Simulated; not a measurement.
# LuAl2, relaxation

The input file (plane waves):

```yaml
crystal:
  lattice:
    - [4.175611, 0.0, 0.0]
    - [-2.087806, 3.616186, 0.0]
    - [0.0, 0.0, 3.96055]
  atoms:
    - { symbol: Al, position: [0.3333, 0.6667, 0.5] }
    - { symbol: Al, position: [0.6666, 0.3333, 0.5] }
    - { symbol: Lu, position: [0.0, 0.0, 0.0] }
  symmetry: { tolerance: 0.0003 }
kpoints:
  mp_grid: { grid: [5, 5, 5], shift: [0, 0, 0] }
magnetization:
  spin_polarized: false
scf:
  occupations: { method: fermi_dirac }
  max_iter: 100
hamiltonian:
  pseudopotentials: { kind: paw }
  xc: pbesol
basis:
  ecutwfc: 420
output:
  forces: true
  stress: true
  eigenvalues: true
relax:
  max_steps: 2
  cell: {}
```

Launch command:

```bash
dft run input.yaml --threads 1 --pin off --max-ram 2560MiB --backend cpu --events-out ev --progress --plain --runs-dir out
```

Origin of the cell: a known structure type with other elements, at an estimated volume, so it need not be a known compound.

The smearing width isn't typed, so it takes its default of 0.1 eV.

Output (shortened):

```
SCF iter   1: F=—  HF=-15661.466758 eV  Δρ=2.53e-3  dr2=7.79e-3
SCF iter   2: F=—  HF=-15661.463383 eV  Δρ=1.66e-3  dr2=2.96e-3
SCF iter   3: F=—  HF=-15661.462390 eV  Δρ=1.24e-3  dr2=1.75e-3
SCF iter   4: F=—  HF=-15661.461916 eV  Δρ=4.41e-4  dr2=1.26e-4
SCF iter   5: F=—  HF=-15661.461789 eV  Δρ=1.25e-4  dr2=1.14e-5
SCF iter   6: F=—  HF=-15661.461771 eV  Δρ=3.10e-5  dr2=1.23e-6
SCF iter   7: F=-15661.461769 eV  HF=-15661.461769 eV  Δρ=7.82e-6  dr2=6.68e-8
relax step   1: F+E_penalty+E_count = -15661.461769 eV  Δ(F+E_penalty+E_count) = +0.000e0 eV  max|allowed force component| = 3.084e-17 eV/Å  Δτ_max = 0.0000 Å  P = +3.587 GPa  Ω = 59.803 Å³ […]
relax step   2: F+E_penalty+E_count = -15661.706520 eV  Δ(F+E_penalty+E_count) = -2.448e-1 eV  max|allowed force component| = 1.542e-17 eV/Å  Δτ_max = 0.0000 Å  P = +0.732 GPa  Ω = 60.029 Å³ […]
Error: variable-cell relaxation did not converge after 2 steps: max|allowed force component| = 1.54e-17 eV/Å (threshold 1.0e-2), largest principal stress residual = 7.02e0 GPa on the free part of the cell (threshold 5.0e-2). […]
SCF 2 converged in 11 iterations: F = -15661.706520 eV  dr2 = 3.98e-12
Step failed. What follows is not a result of the run: it is the report of the last solve that finished, which converged after 11 SCF iterations.
Free energy (F): -15661.706520 eV
Harris-Foulkes:  -15661.706520 eV  (|F-HF|=3.64e-12)
Internal energy: -15661.661630 eV  (E = F + TS)
E sigma→0 (E₀):  -15661.684075 eV
Entropy (-TS):   -0.044890 eV (-14.963 meV/atom)
Fermi energy:    10.659084 eV
[… 17 lines left out …]
  atom   1  Al     0.000000     0.000000     0.000000
  atom   2  Al    -0.000000    -0.000000     0.000000
  atom   3  Lu     0.000000     0.000000     0.000000
  max |Σ_I F_I| component: 2.31e-18 eV/Å
--- Stress (GPa, compression-positive) ---
        4.554691      -0.000000       0.000000
       -0.000000       4.554691      -0.000000
        0.000000      -0.000000      -7.080945
  P = ⅓ Tr σ = 0.6761 GPa (6.761 kbar)
End of that report.
this run last wrote the structure of step 2 to <dir>
```

Question: What went wrong?

Answer: It holds too few relaxation steps: `relax.max_steps` typed as 2. No converged result was reached.

It ran for 2.1 s on 1 thread of Intel(R) Xeon(R) 6975P-C (Granite Rapids) (shared host), peak memory 0.38 GiB, from the program's own first density.
